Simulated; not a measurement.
Theory: DFT PBE, scalar-relativistic, plane waves, PAW. Cutoff 420 eV, Γ-centred meshes of about 0.25 Å⁻¹ or finer for metals and 0.3 Å⁻¹ for insulators (2π included), Gaussian smearing. No spin polarisation.

Temperature and zero-point effects are left out.

Two forms of Ti₅Si₂Te were relaxed alike.

A. Space group Cmcm (No. 63), orthorhombic, a = 13.461 Å, b = 7.630 Å, c = 5.183 Å. Ti on a site of symmetry 2 has 2 Ti at 2.59 Å, 4 Si at 2.66–2.67 Å, 2 Te at 2.82 Å, 2 Ti at 3.00 Å, 2 Ti at 3.25 Å and 2 Ti at 3.46 Å; around Ti on a site of symmetry m2m lie 2 Si at 2.66 Å, 2 Te at 2.88 Å, 2 Ti at 3.07 Å, 1 Te at 3.22 Å, 4 Ti at 3.27 Å and 4 Ti at 3.46 Å; Ti on a site of symmetry m has 4 Si at 2.51–2.79 Å, 1 Te at 2.70 Å and 9 Ti at 3.00–3.27 Å; Si has 9 Ti at 2.51–2.79 Å and 2 Si at 3.06 Å; Te is surrounded by 8 Ti at 2.70–2.88 Å, 1 Ti at 3.22 Å and 2 Te at 3.25 Å.

B. Space group R-3m (No. 166), trigonal, a = 4.234 Å, c = 27.823 Å. Ti on a site of symmetry -3m is surrounded by 6 Ti at 2.68 Å, 6 Si at 2.90 Å and 2 Ti at 2.90 Å; around Ti on a site of symmetry 3m lie 3 Si at 2.79 Å, 4 Ti at 2.90–3.04 Å and 3 Te at 3.00 Å; around Ti on a second site of symmetry 3m lie 3 Si at 2.49 Å, 1 Si at 2.66 Å, 3 Ti at 2.68 Å and 3 Ti at 3.04 Å; Si is surrounded by 3 Ti at 2.49 Å, 7 Ti at 2.66–2.90 Å and 1 Te at 3.07 Å; Te is surrounded by 6 Ti at 3.00 Å and 2 Si at 3.07 Å.

Question: Which form is favoured at zero pressure, and by what margin per atom?

Answer: A is lower, by 274 meV/atom. A has space group Cmcm (No. 63), 16.6 Å³/atom and no gap on its mesh; B has space group R-3m (No. 166), 18.0 Å³/atom and no gap. Counting Si or Te atoms around Ti (for each partner element, those within 1.25 times its shortest distance or 1.15 times the sum of covalent radii, where it is the nearest in units of that sum or under 1.3; a slash parts the counts of unlike sites), A has Ti 5/6 and B has Ti 4/6. The denser one is the lower, and pressure would at first widen the difference. Both come from trial cells of a structure search, whose lowest cell (I4/mcm, 16.5 Å³/atom) lies 74 meV/atom below the lower of the two.

Spin–orbit coupling, which can matter for Te, is left out. Trial moments fell under 0.15 μB along the way in R-3m; another start might hold them. Cells relaxed within their symmetry can be saddle points. Some types were kept out of the candidates beforehand, so the set may lack a known form.

Wall time of the runs, where recorded: PBE single point (8 atoms), 96 s; PBE cell relaxation (3 runs, 8 to 16 atoms), 8.6 to 14 min each. They ran on one thread of Arm Neoverse V2. Launch command: `dft run input.yaml --threads 1 --pin off --max-ram 2560MiB --backend cpu --events-out ev --progress --plain --runs-dir out`. This isn't a like-for-like benchmark. The hosts were shared, so the times are rough. The program was a development build.
